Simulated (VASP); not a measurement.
Here is a VASP 6.6.1 calculation.

INCAR

```
SYSTEM = Na3S2
  PREC = Accurate
  ENCUT = 520
  EDIFF = 1E-6
  ISMEAR = 1
  SIGMA = 0.15
  LREAL = .FALSE.
  LASPH = .TRUE.
  NELM = 60
  ALGO = Fast
  ISIF = 2
  LWAVE = .FALSE.
  LCHARG = .TRUE.
  GGA = PE
  LELF = .TRUE.
  LVHAR = .TRUE.
  NBANDS = 24
```

The input KPOINTS:

```
regular mesh
0
G
  2 4 4
  0 0 0
```

Contents of POSCAR:

```
Na3S2
1.0
   -3.3197650000      6.2850670000      3.2543010000
    3.3490910000     -0.0362940000      3.3562150000
    3.2634400000      3.0896920000      0.0493570000
S Na
2 3
Direct
    0.9941241955     -0.0009069518      0.9972964645
    0.4823826279      0.4791646445     -0.0067839560
    0.1271391109      0.4114559337      0.1741087951
    0.3861251261      0.1508771755      0.7389301745
    0.8514727414      0.5666734002      0.7984610168
```

Potentials or basis: VASP PAW PBE potentials, release 64 (S, Na_pv).

Run with:

```bash
$ cat potpaw_PBE.64/S/POTCAR potpaw_PBE.64/Na_pv/POTCAR > POTCAR
$ mpirun -np 1 vasp_std > vasp.out
```

Task: What does it give for the pressure?

Result: 0.7 GPa.

Task: Predict the band gap on the k mesh.

Result: None (metal or under the smearing width).

Task: Estimate the largest force.

Result: 0.627 eV/Å.

Forces on the atoms (eV/Å):
```
S   -0.346  0.091  0.014
S    0.340  0.192  0.431
Na   0.328  0.236 -0.225
Na  -0.552 -0.002 -0.298
Na   0.229 -0.517  0.078
```

Caveat: the k mesh is coarse (spacing up to 0.43 Å⁻¹), so the values aren't converged.

Run time: the PBE single point behind this (5 atoms in its input) needed 70 s of wall time on one MPI rank of Intel Xeon Platinum 8488C (Sapphire Rapids). The host was shared with other jobs, which can slow a run.
